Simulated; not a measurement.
input.yaml

```yaml
crystal:
  lattice:
    - [4.6841459075, 0.0, 0.0]
    - [-2.3420729537, 4.0565893509, 0.0]
    - [0.0, 0.0, 2.5716551244]
  atoms:
    - { symbol: Mo, position: [0.0, 1.0, 0.0] }
    - { symbol: Mo, position: [0.3333333333, 0.6666666667, 0.5] }
    - { symbol: Mo, position: [0.6666666667, 0.3333333333, 0.5] }
hamiltonian:
  xc: revpbe
  pseudopotentials:
    kind: paw
    paw:
      Mo: "pseudopotentials/Mo.paw"
basis:
  ecutwfc: 420
  fft_grid_basis: typed
kpoints:
  mp_grid: { grid: [9, 9, 14], shift: [0, 0, 0] }
magnetization:
  spin_polarized: false
scf:
  occupations: { method: fermi_dirac, width: 0.1 }
  lower_state_search: "off"
output:
  stress: true
```

and its output:

```
Engine: dft, aarch64-unknown-linux-gnu
Pseudopotentials: kind: paw
Pseudopotential: Mo, paw, valence charge 14, recommended cutoff 420 eV (normal) 
Functional definition: revPBE
  parameter kappa = 1.245
  parameter beta = 0.06672455060314922
  exchange = pbe_x(kappa = kappa, mu = beta*pi^2/3)
  correlation = pbe_c(beta = beta)
Crystal: 3 atoms, lattice volume = 48.866 Å³
Basis set: ecut = 420 eV, 939 PW (Γ)
Bands: 26, of which v1, the nominal top of the filled ones, is band 21 counted from 1 (20 counted from 0)
Symmetry: 24 space group operations
Space group: P6/mmm (ITA 191), of the structure as read, at distance tolerance 3.7e-5 Å
k-points: 96 of 1134
Non-local potential: Mo, projectors of the file, l = 0: 3, l = 1: 2, l = 2: 2, l = 3: 1
PAW form: soft (Blöchl's): semilocal exchange-correlation on the pseudo side does not see the compensation charge
PAW frozen core: Mo, regenerated for the run's functional, and the local potential with it (the file was generated under x = pbe(κ = 0.804, μ = 0.2195149727645171), c = pbe(β = 0.06672455060314922))
PAW one-centre angular grid: Mo, 590 points (default); XC on 64 Gauss nodes
Initial density: superposition of atomic densities (neutral atoms: chi_scale 0, normalization atom), corrected by the library's trained network
Initial wavefunctions: pseudopotential atomic-orbital guess
Functional: x = revpbe(κ = 1.245, μ = 0.2195149727645171), c = pbe(β = 0.06672455060314922)
SCF iter   1: F=—  HF=-14881.904750 eV  |F-HF|=—  |Δ(HF+E_count)|=         —  Δρ=1.11e-2  dr2=1.37e-1  ethr=1.77e-3  ⟨swp⟩=5.0  Hψ=9901  notcnv=0
SCF iter   2: F=—  HF=-14881.900599 eV  |F-HF|=—  |Δ(HF+E_count)|=   4.15e-3  Δρ=8.40e-3  dr2=8.80e-2  ethr=3.25e-4  ⟨swp⟩=1.0  Hψ=3264  notcnv=0
SCF iter   3: F=—  HF=-14881.892590 eV  |F-HF|=—  |Δ(HF+E_count)|=   8.01e-3  Δρ=1.29e-3  dr2=5.79e-4  ethr=2.09e-4  ⟨swp⟩=1.6  Hψ=2687  notcnv=0
SCF iter   4: F=—  HF=-14881.892368 eV  |F-HF|=—  |Δ(HF+E_count)|=   2.22e-4  Δρ=4.14e-4  dr2=5.97e-5  ethr=1.38e-6  ⟨swp⟩=2.0  Hψ=4393  notcnv=0
SCF iter   5: F=—  HF=-14881.892372 eV  |F-HF|=—  |Δ(HF+E_count)|=   4.69e-6  Δρ=1.19e-4  dr2=4.51e-6  ethr=1.42e-7  ⟨swp⟩=2.5  Hψ=3658  notcnv=0
SCF iter   6: F=—  HF=-14881.892373 eV  |F-HF|=—  |Δ(HF+E_count)|=   5.90e-7  Δρ=2.10e-5  dr2=2.05e-7  ethr=1.07e-8  ⟨swp⟩=2.5  Hψ=3937  notcnv=0
SCF iter   7: F=-14881.892373 eV  HF=-14881.892373 eV  |F-HF|=1.64e-10  |Δ(HF+E_count)|=   1.24e-9  Δρ=3.22e-6  dr2=1.99e-9  ethr=2.38e-10  ⟨swp⟩=4.0  Hψ=7763  notcnv=0
SCF 1 converged in 7 iterations: F = -14881.892373 eV  dr2 = 1.99e-9
SCF converged after 7 iterations
Free energy (F): -14881.892373 eV
Harris-Foulkes:  -14881.892373 eV  (|F-HF|=1.64e-10)
Internal energy: -14881.764082 eV  (E = F + TS)
E sigma→0 (E₀):  -14881.828228 eV
Entropy (-TS):   -0.128291 eV (-42.764 meV/atom)
Fermi energy:    19.991760 eV
--- Per-component energies (eV) ---
  E_band       = -199.253114
  E_kinetic    = 1321.874214
  E_local      = -2471.336560  (includes V_loc(G=0)·N_el)
  E_nonlocal   = 428.039387
  E_hartree    = 819.250409
  E_xc         = -549.834581
  E_vxc        = -685.553425  (∫ρ·V_xc dr)
  E_paw        = -9618.739428  (= ΣΔE_a)
  E_vpaw       = -430.778994  (= ΣTr[D̂ρ^β])
  E_aug_tail   = 0.000137  (compensation charges beyond the density's cutoff)
  E_ewald      = -4810.820896
  E_core_change = -0.196764  (= ΣΔE_core)
  E_smearing   = -0.128291  (= −TS)
  E_closure    = 0.000000  (closes the sum)
  Σ components = -14881.892373   (vs F -14881.892373, Δ=0.00e0)
--- Stress (GPa, compression-positive) ---
        0.487027       0.000000       0.000000
        0.000000       0.487027       0.000000
        0.000000       0.000000      -0.784708
  P = ⅓ Tr σ = 0.0631 GPa (0.631 kbar)
```

Time and hardware: the revPBE equation of state behind this (3 atoms in its input) took 2.7 s of wall time on 2 threads (processor not recorded). The program was a development build.
